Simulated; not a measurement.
Method: DFT PBE, scalar-relativistic, plane waves, PAW. All cells share a 420 eV cutoff and Γ-centred k meshes spaced about 0.3 Å⁻¹ or finer (0.25 for metals, 2π included). No spin polarisation.

All energies are static (0 K, no zero-point motion).

Two relaxed structures of ScAl₃N₄:

A.

```
Sc Al N
1.0
     4.52893    0.00000    0.00000
     0.00000    4.52893    0.00000
     0.00000    0.00000    4.52893
Sc Al N
1 3 4
Direct
  0.00000 0.00000 0.00000
  0.50000 0.00000 0.50000
  0.00000 0.50000 0.50000
  0.50000 0.50000 0.00000
  0.73728 0.26271 0.73728
  0.26271 0.73728 0.73728
  0.26271 0.26271 0.26271
  0.73728 0.73728 0.26271
```

B.

```
Sc Al N
1.0
    -2.27004    2.27004    4.49674
     2.27004   -2.27004    4.49674
     2.27004    2.27004   -4.49674
Sc Al N
1 3 4
Direct
  0.50000 0.50000 0.00000
  0.25000 0.75000 0.50000
  0.75000 0.25000 0.50000
  0.00000 0.00000 0.00000
  0.36541 0.89791 0.00000
  0.10209 0.10209 0.46749
  0.63459 0.63459 0.53251
  0.89791 0.36541 0.00000
```

Question: Which arrangement of the elements on these sites is preferred, and by what margin?

Answer: B is lower, by 18 meV/atom. The two share one framework of sites and differ in which element sits where. A has Sc and Al ordered on zinc blende sites, space group P-43m (No. 215), 11.6 Å³/atom and a gap of 3.26 eV on its mesh; B has Sc and Al ordered on zinc blende sites, space group I-42m (No. 121), 11.6 Å³/atom and a gap of 2.90 eV. Counting N atoms around Al and Sc (those within 1.25 times the shortest such distance or 1.15 times the sum of covalent radii, 1.27 where that leaves under three), A and B both have Sc 4, Al 4. In A, around Sc lie 4 N at 2.06 Å; Al is surrounded by 4 N at 1.93 Å; N is surrounded by 3 Al at 1.93 Å and 1 Sc at 2.06 Å. In B, around Sc lie 4 N at 2.08 Å and 12 Al at 3.20–3.21 Å; Al on a site of symmetry -4 has 4 N at 1.93 Å, 4 Sc at 3.20 Å and 8 Al at 3.20–3.21 Å; N has 3 Al at 1.91–1.93 Å and 1 Sc at 2.08 Å; 1 more site not described. Both come from trial cells of a structure search, whose lowest cell (Pmn2_1, 11.5 Å³/atom) lies 54 meV/atom below the lower of the two.

Kohn–Sham gaps at this level usually fall short of measured ones. Cells relaxed within their symmetry can be saddle points.

Cost: 3 of the runs behind this (PBE cell relaxation; inputs of 8 to 16 atoms) took 11 to 71 s of wall time each, on one thread of Intel Xeon 6975P-C (Granite Rapids). Launch command: `dft run input.yaml --threads 1 --pin off --max-ram 2560MiB --backend cpu --events-out ev --progress --plain --runs-dir out`. The hosts were shared with other jobs. The program was a development build.
